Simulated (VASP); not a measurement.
**BAs in VASP: one cell, several levels of theory**

What does VASP give for zincblende BAs, under +2.6 % strain along [111] alone, the cell held fixed? Runs: PBE, r2SCAN. The results are then set beside those of the unnamed code for the same cell.

Program: VASP 6.6.1. PAW datasets, plane waves. (Simulation; spin polarisation is off.)

## Step 1: The system as given

The cell comes from an earlier relaxation with r2SCAN in another program, then strained, with the atoms relaxed again.

Space group R3m (No. 160), trigonal; a = 3.383 Å, c = 8.505 Å in the conventional setting, 14.05 Å³ an atom. B has 4 As at 2.08–2.12 Å; As has 4 B at 2.08–2.12 Å.

As a file:

```cif
data_structure
_symmetry_space_group_name_H-M 'R3m:H'
_symmetry_Int_Tables_number 160
_cell_length_a 3.3826
_cell_length_b 3.3826
_cell_length_c 8.5052
_cell_angle_alpha 90.000
_cell_angle_beta 90.000
_cell_angle_gamma 120.000
_cell_volume 84.28
loop_
_atom_site_label
_atom_site_type_symbol
_atom_site_symmetry_multiplicity
_atom_site_Wyckoff_symbol
_atom_site_fract_x
_atom_site_fract_y
_atom_site_fract_z
_atom_site_occupancy
B1 B 3 a 0.66667 0.33333 0.33279 1
As1 As 3 a 0.66667 0.33333 0.08388 1
```

## Step 2: Single point with PBE

INCAR reads:

```
ENCUT = 520.000000
SIGMA = 0.020000
EDIFF = 1.00e-07
GGA = PE
PREC = Accurate
IBRION = -1
ISIF = 2
ISMEAR = -1
NBANDS = 11
NELM = 120
NSW = 0
LASPH = .TRUE.
LCHARG = .FALSE.
LWAVE = .FALSE.
LREAL = .FALSE.
```

KPOINTS reads:

```
KPOINTS created by Atomic Simulation Environment
0
Gamma
10 10 10
0 0 0
```

KPOINTS_OPT reads:

```
special points
7
Reciprocal
0.0000000000 0.0000000000 0.0000000000 1
-0.5000000000 -0.5000000000 0.0000000000 1
-0.3750000000 -0.3750000000 0.2500000000 1
-0.3750000000 0.0000000000 0.3750000000 1
0.0000000000 0.0000000000 0.5000000000 1
-0.5000000000 -0.2500000000 0.2500000000 1
0.0000000000 0.4000000000 0.4000000000 1
```

POSCAR reads:

```
B  As
 1.0000000000000000
     0.0422563277000000    2.4341239313999998    2.4341239313999998
     2.4341239313999998    0.0422563277000000    2.4341239313999998
     2.4341239313999998    2.4341239313999998    0.0422563277000000
 B   As
   1   1
Cartesian
  0.0026891203378768  0.0026891203378768  0.0026891203378768
  1.2249369272871229  1.2249369272871229  1.2249369272871229
```

The run uses the recommended PBE PAW datasets (8 valence electrons a neutral cell).

Run with:

```
$ mpirun -np 1 vasp_std
```

Standard output, without the iteration lines:

```text
POSCAR found type information on POSCAR B As
 POSCAR found :  2 types and       2 ions
 LDA part: xc-table for (Slater+PW92), standard interpolation
 POSCAR, INCAR and KPOINTS ok, starting setup
 FFT: planning ... GRIDC
 FFT: planning ... GRID_SOFT
 FFT: planning ... GRID
 WAVECAR not read
 entering main loop
 Start KPOINTS_OPT (optional k-point list driver)
k-point batch [1-7\7]
```

OSZICAR:

```text
N       E                     dE             d eps       ncg     rms          rms(c)
DAV:   1     0.120700382018E+02    0.12070E+02   -0.37634E+03  2552   0.639E+02
DAV:   2    -0.112753986748E+02   -0.23345E+02   -0.22199E+02  3448   0.103E+02
DAV:   3    -0.119828825226E+02   -0.70748E+00   -0.70556E+00  3141   0.167E+01
DAV:   4    -0.119848463135E+02   -0.19638E-02   -0.19637E-02  2831   0.100E+00
DAV:   5    -0.119848494817E+02   -0.31682E-05   -0.31681E-05  3063   0.427E-02    0.472E+00
DAV:   6    -0.114604755225E+02    0.52437E+00   -0.14962E+00  2723   0.488E+00    0.230E+00
DAV:   7    -0.114077820980E+02    0.52693E-01   -0.17109E-01  3005   0.204E+00    0.961E-01
DAV:   8    -0.114014244970E+02    0.63576E-02   -0.19627E-02  2912   0.791E-01    0.961E-02
DAV:   9    -0.114017345059E+02   -0.31001E-03   -0.80911E-04  2927   0.162E-01    0.550E-02
DAV:  10    -0.114018868633E+02   -0.15236E-03   -0.18973E-04  2684   0.839E-02    0.114E-02
DAV:  11    -0.114018930504E+02   -0.61871E-05   -0.57479E-06  3157   0.162E-02    0.927E-03
DAV:  12    -0.114018935738E+02   -0.52343E-06   -0.24642E-06  2666   0.914E-03    0.239E-03
DAV:  13    -0.114018936211E+02   -0.47227E-07   -0.72368E-08  2721   0.177E-03
   1 F= -.11401894E+02 E0= -.11401894E+02  d E =-.173428E-11
       N       E                     dE             ncg
DAV:   1     0.150618260769E+04   -0.16747E+04      154
DAV:   2     0.134647776879E+04   -0.15970E+03      210
DAV:   3     0.134208978889E+04   -0.43880E+01      204
DAV:   4     0.134207930250E+04   -0.10486E-01      180
DAV:   5     0.134207928026E+04   -0.22245E-04      190
DAV:   6     0.134207928018E+04   -0.75451E-07      193
```

The lines after F= are the extra pass for the points of KPOINTS_OPT, at fixed density; their E is not a total energy.

From OUTCAR:

```text
k-points           NKPTS =    116   k-points in BZ     NKDIM =    116   number of bands    NBANDS=     11

   NELECT =       8.0000    total number of electrons

   dimension x,y,z NGX =    28 NGY =   28 NGZ =   28
   dimension x,y,z NGXF=    56 NGYF=   56 NGZF=   56

  energy-cutoff  :      520.00
  volume of cell :       28.09
      direct lattice vectors                 reciprocal lattice vectors
     0.042256328  2.434123931  2.434123931    -0.210840536  0.207242806  0.207242806
     2.434123931  0.042256328  2.434123931     0.207242806 -0.210840536  0.207242806
     2.434123931  2.434123931  0.042256328     0.207242806  0.207242806 -0.210840536

 k-points in reciprocal lattice and weights: KPOINTS created by Atomic Simulation Env
   0.00000000  0.00000000  0.00000000       0.001
   0.10000000 -0.00000000  0.00000000       0.006
   0.20000000 -0.00000000  0.00000000       0.006
   0.30000000  0.00000000  0.00000000       0.006
   0.40000000  0.00000000  0.00000000       0.006
   0.50000000  0.00000000 -0.00000000       0.003
   0.10000000  0.10000000  0.00000000       0.006
   0.20000000  0.10000000  0.00000000       0.012
[... 108 more k-points ...]

 E-fermi :   6.2658

 k-point     1 :       0.0000    0.0000    0.0000
  band No.  band energies     occupation
      1      -9.3340      2.00000
      2       5.6796      2.00000
      3       5.8513      2.00000
      4       5.8513      2.00000
      5       8.6618      0.00000
      6       9.1768      0.00000
      7       9.1768      0.00000
      8      10.2007      0.00000
      9      15.2492      0.00000
     10      18.6297      0.00000
     11      18.6297      0.00000

 k-point     2 :       0.1000   -0.0000    0.0000
  band No.  band energies     occupation
      1      -9.1719      2.00000
      2       4.4821      2.00000
      3       5.4010      2.00000
      4       5.5476      2.00000
      5       8.8897      0.00000
      6       9.3505      0.00000
      7       9.5658      0.00000
      8      11.1600      0.00000
      9      15.8912      0.00000
     10      17.4994      0.00000
     11      17.6450      0.00000

 k-point     3 :       0.2000   -0.0000    0.0000
  band No.  band energies     occupation
      1      -8.6940      2.00000
      2       2.1674      2.00000
      3       4.8434      2.00000
      4       4.9651      2.00000
      5       8.7394      0.00000
      6       9.9493      0.00000
      7      10.2600      0.00000
      8      12.7932      0.00000
      9      16.6275      0.00000
     10      16.9404      0.00000
     11      17.0033      0.00000

 k-point     4 :       0.3000    0.0000    0.0000
  band No.  band energies     occupation
      1      -7.9368      2.00000
      2      -0.0851      2.00000
      3       4.3588      2.00000
      4       4.4465      2.00000
      5       8.4532      0.00000
      6      10.3771      0.00000
      7      10.6378      0.00000
      8      14.0753      0.00000
      9      16.7931      0.00000
     10      17.2229      0.00000
     11      17.5160      0.00000

 k-point     5 :       0.4000    0.0000    0.0000
  band No.  band energies     occupation
      1      -7.0335      2.00000
      2      -1.9291      2.00000
      3       4.0510      2.00000
      4       4.1121      2.00000
      5       8.2577      0.00000
      6      10.4257      0.00000
      7      10.6562      0.00000
      8      14.5388      0.00000
      9      17.5347      0.00000
     10      18.5942      0.00000
     11      19.0724      0.00000

 k-point     6 :       0.5000    0.0000   -0.0000
  band No.  band energies     occupation
      1      -6.5087      2.00000
      2      -2.7731      2.00000
      3       3.9468      2.00000
      4       3.9980      2.00000
      5       8.1907      0.00000
      6      10.3929      0.00000
      7      10.6178      0.00000
      8      14.5563      0.00000
      9      18.2467      0.00000
     10      19.8977      0.00000
     11      20.5160      0.00000

 k-point     7 :       0.1000    0.1000    0.0000
  band No.  band energies     occupation
      1      -9.1210      2.00000
      2       4.7378      2.00000
      3       4.9431      2.00000
      4       5.0764      2.00000
      5       8.5264      0.00000
      6       9.9022      0.00000
      7      10.1736      0.00000
      8      10.9986      0.00000
      9      16.0698      0.00000
     10      16.3923      0.00000
     11      18.8619      0.00000

 k-point     8 :       0.2000    0.1000    0.0000
  band No.  band energies     occupation
      1      -8.7506      2.00000
      2       2.9089      2.00000
      3       4.2761      2.00000
      4       4.6993      2.00000
      5       8.6485      0.00000
      6      10.2629      0.00000
      7      10.8242      0.00000
      8      12.0804      0.00000
      9      15.7047      0.00000
     10      17.2463      0.00000
     11      18.3037      0.00000

 k-point     9 :       0.3000    0.1000    0.0000
  band No.  band energies     occupation
      1      -8.0850      2.00000
      2       0.6948      2.00000
      3       3.8154      2.00000
      4       4.0942      2.00000
      5       8.8852      0.00000
      6      10.3493      0.00000
      7      11.3488      0.00000
      8      12.9585      0.00000
      9      16.2788      0.00000
     10      17.8349      0.00000
     11      18.3796      0.00000

 k-point    10 :       0.4000    0.1000    0.0000
  band No.  band energies     occupation
      1      -7.2087      2.00000
      2      -1.2804      2.00000
      3       3.5192      2.00000
      4       3.6150      2.00000
      5       8.8152      0.00000
      6      10.4313      0.00000
      7      11.3303      0.00000
      8      14.0028      0.00000
      9      17.0896      0.00000
     10      18.3651      0.00000
     11      19.5319      0.00000

 k-point    11 :       0.5000    0.1000    0.0000
  band No.  band energies     occupation
      1      -6.4578      2.00000
      2      -2.5510      2.00000
      3       3.1510      2.00000
      4       3.6370      2.00000
      5       8.7543      0.00000
      6      10.4596      0.00000
      7      11.0700      0.00000
      8      14.7952      0.00000
      9      17.7803      0.00000
     10      19.3783      0.00000
     11      20.1808      0.00000

[... the tables of k-points 12 to 116 left out ...]

  Total       -0.1156971     -0.1156971     -0.1156971     -0.4427567     -0.4427567     -0.4427567
  in kB       -6.5983093     -6.5983093     -6.5983093    -25.2508108    -25.2508108    -25.2508108
  external PRESSURE =      -6.5983093 kB  Pullay stress =       0.0000000 kB

 POSITION                                       TOTAL-FORCE (eV/Angst)
 -----------------------------------------------------------------------------------
      0.00269      0.00269      0.00269         0.017064      0.017064      0.017064
      1.22494      1.22494      1.22494        -0.017064     -0.017064     -0.017064
 -----------------------------------------------------------------------------------
    total drift:                                0.000179      0.000179      0.000179

  FREE ENERGIE OF THE ION-ELECTRON SYSTEM (eV)
  ---------------------------------------------------
  free  energy   TOTEN  =       -11.4018936211 eV

  energy  without entropy=      -11.4018936211  energy(sigma->0) =      -11.40189362
```

Hardware: 1 MPI rank of Intel Xeon Platinum 8488C, shared host.

The levels at the points of KPOINTS_OPT are read from vasprun.xml.

Levels at the named points, in eV from the top of band v (v: the last filled band by count, c: the next):

```tsv
point	v−1	v	c	c+1
Γ	0.00	0.00	2.81	3.33
X	-4.13	-3.88	1.24	1.58
U	-5.83	-3.32	2.15	5.16
K	-5.78	-3.54	1.84	5.65
L	-1.90	-1.85	2.34	4.54
W	-5.36	-5.07	5.13	5.70
```

The PBE gap is 1.13 eV and indirect (Γ to (0.40, 0.40, 0.00)), with 2.81 eV as the least direct one. The pressure is -0.66 GPa, and the largest force is 0.030 eV/Å, on atom 1 (B).

(Part 1 of 2 ends here.)

Wall times with 2 atoms in the input: PBE single point, 45 s; r2SCAN single point, 2.6 min. They ran on one MPI rank of Intel Xeon Platinum 8488C. Each time covers all that its run computed. The machines were shared, so the times are rough.
